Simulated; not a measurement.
# Structure search: one BeTe6 candidate

Method: DFT PBE, scalar-relativistic, plane waves, PAW. Cutoff 420 eV, Gaussian smearing, Γ-centred meshes. Cell and atoms relax first on a coarse mesh, the cell is then made exact in the group found at 0.06 to 0.08 Å, and last on a converged mesh; the steps can't lower the symmetry of their start. No spin polarisation.

A trial structure of BeTe6 was built thus: random cell by space group and Wyckoff sites (P-62m, No. 189). Lengths were set from tabulated atomic sizes, so they are only a guess.

```cif
data_structure
_symmetry_space_group_name_H-M 'P 1'
_symmetry_Int_Tables_number 1
_cell_length_a 7.0476
_cell_length_b 7.0476
_cell_length_c 5.4982
_cell_angle_alpha 90.000
_cell_angle_beta 90.000
_cell_angle_gamma 120.000
_cell_volume 236.50
loop_
_atom_site_label
_atom_site_type_symbol
_atom_site_fract_x
_atom_site_fract_y
_atom_site_fract_z
_atom_site_occupancy
Be1 Be 0.00000 0.00000 0.00000 1
Te1 Te 0.65998 0.00000 0.00000 1
Te2 Te 0.00000 0.65998 0.00000 1
Te3 Te 0.34002 0.34002 0.00000 1
Te4 Te 0.26103 0.00000 0.00000 1
Te5 Te 0.00000 0.26103 0.00000 1
Te6 Te 0.73897 0.73897 0.00000 1
```

Formation energies are uncorrected and refer to the elements' standard structures at the same level.

Q: Describe the relaxed structure.

A: The symmetry stays P-62m (No. 189). The volume per atom grows by 27.5 %, from 33.8 to 43.1 Å³. The shortest distance goes from 1.84 Å (Be–Te) to 2.33 Å (Be–Te). The ratio c/a of the conventional cell changes by a factor of 0.41. Conventional cell: a = 10.281 Å, c = 3.294 Å. Be has 3 Te at 2.33 Å, 2 Be at 3.29 Å and 3 Te at 3.46 Å; Te on its first site is surrounded by 2 Te at 3.06 Å, 2 Te at 3.29 Å and 1 Be at 3.46 Å; Te on its second site is surrounded by 1 Be at 2.33 Å and 2 Te at 3.06 Å.

```
CELL_PARAMETERS angstrom
10.28144 0.00000 0.00000
-5.14072 8.90399 0.00000
0.00000 0.00000 3.29391
ATOMIC_POSITIONS crystal
Be 0.00000 0.00000 0.00000
Te 0.66321 0.00000 0.00000
Te 0.00000 0.66321 0.00000
Te 0.33679 0.33679 0.00000
Te 0.22627 0.00000 0.00000
Te 0.00000 0.22627 0.00000
Te 0.77373 0.77373 0.00000
```

Q: How does it come out in energy, and is it a metal?

A: The formation energy is +0.10 eV/atom. The gap on the 6×6×10 mesh of the 7-atom cell is 0 eV (a metal).

It can't be a ground state, since the elements alone are lower.

The last run used Gaussian smearing of 0.10 eV. No dispersion correction is applied, so the spacing and binding between layers, chains or molecules are poorly described. Spin–orbit coupling, which can matter for Te, is left out. The reference form of Te is held partly by dispersion forces, which this level lacks. A structure relaxed within its symmetry needn't be a true minimum. Another cell of the same search, in P-42m, lies 40 meV/atom lower, so this cell isn't the stable form at this level.

Timing: 4 of the runs behind this (inputs of 7 atoms; 1 unconverged or failed) lasted 2 to 9.7 min of wall time each, on one thread of Arm Neoverse V2. Launch command: `dft run input.yaml --threads 1 --pin off --max-ram 2560MiB --backend cpu --events-out ev --progress --plain --runs-dir out`. The hosts were shared, so the times are rough. The program was a development build.
